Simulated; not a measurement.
**Polymorphs of Sb3S2**

Level of theory: DFT PBE, scalar-relativistic, plane waves, PAW. Settings: cutoff 420 eV, Γ-centred meshes spaced at most about 0.3 Å⁻¹, and about 0.25 Å⁻¹ or finer for metals (2π included), Gaussian smearing. No spin polarisation.

Formation energies are uncorrected and refer to the elements' standard structures at the same level.

Temperature and zero-point effects are left out. The comparison covers the computed candidates alone. The k mesh leaves some 4 meV/atom of noise in the energy of each metallic cell. No dispersion correction is applied, so the spacing and binding between layers, chains or molecules are poorly described (R3m, R-3m at 26.9 Å³/atom), and this can change margins and order among such cells. Spin–orbit coupling, which can matter for Sb, is left out. In R-3m at 26.4 Å³/atom, P-3m1, R-3m at 28.3 Å³/atom, P-4m2, R3m and others an odd number of electrons in the primitive cell allows no gap without spin; a larger cell or a magnetic state could open one. The reference form of S is held partly by dispersion forces, which this level lacks.

Invented guesses were relaxed alike, and ends that match in structure were merged. ΔE counts from the first row. Coordination counts S atoms around Sb (those within 1.25 times the shortest such distance or 1.15 times the sum of covalent radii, 1.27 where that leaves under three; a plus sign parts nearer from farther groups; the shortest distance is added where it exceeds 1.18 times the sum of covalent radii; a slash parts the counts of unlike sites). The ends were matched against large subsets of the Crystallography Open Database and the Materials Project, so a missing match doesn't prove that a structure is unreported.

| # | reached from | type and space group | atoms | Å³/atom | coordination | ΔE (meV/atom) | gap on mesh (eV) | in databases |
| --- | --- | --- | --- | --- | --- | --- | --- | --- |
| 1 | anti-tetradymite type (R-3m) | anti-tetradymite, R-3m (No. 166) | 5 | 26.4 | Sb 3 from 3.3 Å/6 | 0 | 0.00 | no match |
| 2 | anti-A-type sesquioxide type (P-3m1) | P-3m1 (No. 164) | 5 | 26.7 | Sb 3 from 3.4 Å/6 | 21 | 0.00 | no match |
| 3 | Rh2S3 type (R-3c), changed on relaxing | R-3m (No. 166) | 5 | 28.3 | Sb 2 | 167 | 0.00 | no match |
| 4 | P2Rh3 type (P-4m2) | P-4m2 (No. 115) | 5 | 24.3 | Sb 4/4 from 2.9 Å | 266 | 0.00 | no match |
| 5 | random cell | R3m (No. 160) | 5 | 34.0 | Sb 2+1 | 324 | 0.00 | no match |
| 6 | random cell | R-3m (No. 166) | 5 | 26.9 | Sb 2 | 326 | 0.00 | no match |
| 7 | random cell | P4/mmm (No. 123) | 5 | 31.7 | Sb 4 from 3.2 Å/8+8 from 4.3 Å | 477 | 0.00 | no match |
| 8 | random cell | Pm-3m (No. 221) | 5 | 28.2 | Sb 2 | 858 | 0.00 | no match |

The lowest: Space group R-3m (No. 166), trigonal, a = 4.042 Å, c = 28.030 Å. Sb on a site of symmetry -3m has 6 S at 2.78 Å; Sb on a site of symmetry 3m has 3 Sb at 2.88 Å and 3 S at 3.29 Å; S is surrounded by 3 Sb at 2.78 Å and 3 Sb at 3.29 Å. Its energy over the elements is −0.06 eV/atom. Whether it is stable depends on the other phases of the system, which aren't compared here. An observed structure of this formula, if there is one, may be missing.

Space group R-3m:H (No. 166). a = 4.042 Å, b = 4.042 Å, c = 28.030 Å, α = 90.00°, β = 90.00°, γ = 120.00°
```
atom  site  symmetry       x       y       z
  Sb    3a       -3m  0.0000  0.0000  0.0000
  Sb    6c        3m  0.3333  0.6667  0.8633
   S    6c        3m  0.6667  0.3333  0.7209
```

The second: Space group P-3m1 (No. 164), trigonal, a = 3.954 Å, c = 9.866 Å. Around Sb on a site of symmetry -3m lie 6 S at 2.76 Å; Sb on a site of symmetry 3m has 3 Sb at 2.90 Å and 3 S at 3.38 Å; S is surrounded by 3 Sb at 2.76 Å and 3 Sb at 3.38 Å. Counting S atoms around Sb, the first has Sb 3 from 3.3 Å/6 and the second has Sb 3 from 3.4 Å/6. The first and the second both hold Sb–Sb nets. Cells relaxed within their symmetry can be saddle points.

Space group P-3m1 (No. 164). a = 3.954 Å, b = 3.954 Å, c = 9.866 Å, α = 90.00°, β = 90.00°, γ = 120.00°
```csv
atom,site,symmetry,x,y,z
Sb,1a,-3m.,0.0000,0.0000,0.0000
Sb,2d,3m.,0.3333,0.6667,0.5904
S,2d,3m.,0.3333,0.6667,0.1565
```

Some structure types and database cells were kept out of the candidates from the start, so a known form may be missing.
